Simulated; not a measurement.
# B2W: a single-point run

Wanted: a converged single-point run for B2W, and a check of what comes out. The structure is shown as the input types it.

Program: an electronic-structure code. Level of theory: DFT, PBEsol, all-electron PAW with datasets made for the crystal, scalar-relativistic. These are calculated values, not measurements.

**1. The starting structure**

It takes space group P6/mmm (No. 191, hexagonal). Conventional cell: a = 3.012 Å, b = 3.012 Å, c = 3.313 Å, α = 90.00°, β = 90.00°, γ = 120.00°. Around B (site symmetry -6m2) lie 3 B at 1.74 Å and 6 W at 2.40 Å. W (site symmetry 6/mmm) has 12 B at 2.40 Å as nearest neighbours.

As a file:

```xyz
3
Lattice="3.0120 0.0000 0.0000 -1.5060 2.6084 0.0000 0.0000 0.0000 3.3127" Properties=species:S:1:pos:R:3 pbc="T T T"
B     0.0000    1.7390    1.6563
B     1.5060    0.8695    1.6563
W     0.0000    0.0000    0.0000
```

**2. The run**

The input, input.yaml:

```yaml
crystal:
  lattice:
    - [3.0119508823, 0.0, 0.0]
    - [-1.5059754411, 2.608425979, 0.0]
    - [0.0, 0.0, 3.3126848888]
  atoms:
    - { symbol: B, position: [0.3333333333, 0.6666666667, 0.5] }
    - { symbol: B, position: [0.6666666667, 0.3333333333, 0.5] }
    - { symbol: W, position: [0.0, 0.0, 0.0] }
kpoints:
  mp_grid: { grid: [14, 14, 12] }
scf:
  occupations: { method: fermi_dirac, width: 0.05 }
  convergence: { dr2_threshold: 1.0e-14 }
  max_iter: 50
hamiltonian:
  xc: pbesol
  pseudopotentials: { kind: all_electron, datasets: crystal }
output:
  forces: true
  stress: true
  eigenvalues: true
  efg: { contact_densities: true }
```

Launch:

```console
> dft run input.yaml --threads 1 --pin off --max-ram 3072MiB --backend cpu --events-out ev --progress --plain --runs-dir out
```

Q: Will this input give a usable result? If not, why, and what should change?

This run ends as converged, with warnings (crystal datasets made, gradients without spin orbit). Convergence says nothing about whether the input makes sense.

The suspect setting: scf.convergence.dr2_threshold is 1.0e-14. The risk: threshold needlessly tight. Once met, so tight a threshold does no harm; it costs cycles.

Run again and compare: delete scf.convergence.dr2_threshold (the default then holds).

Run times: of two timed runs behind this (inputs of 3 atoms), the shorter took 42 s of wall time and the longer 72 s, on one thread of Intel Xeon Platinum 8488C (Sapphire Rapids). The hosts were shared, and the program was a development build.
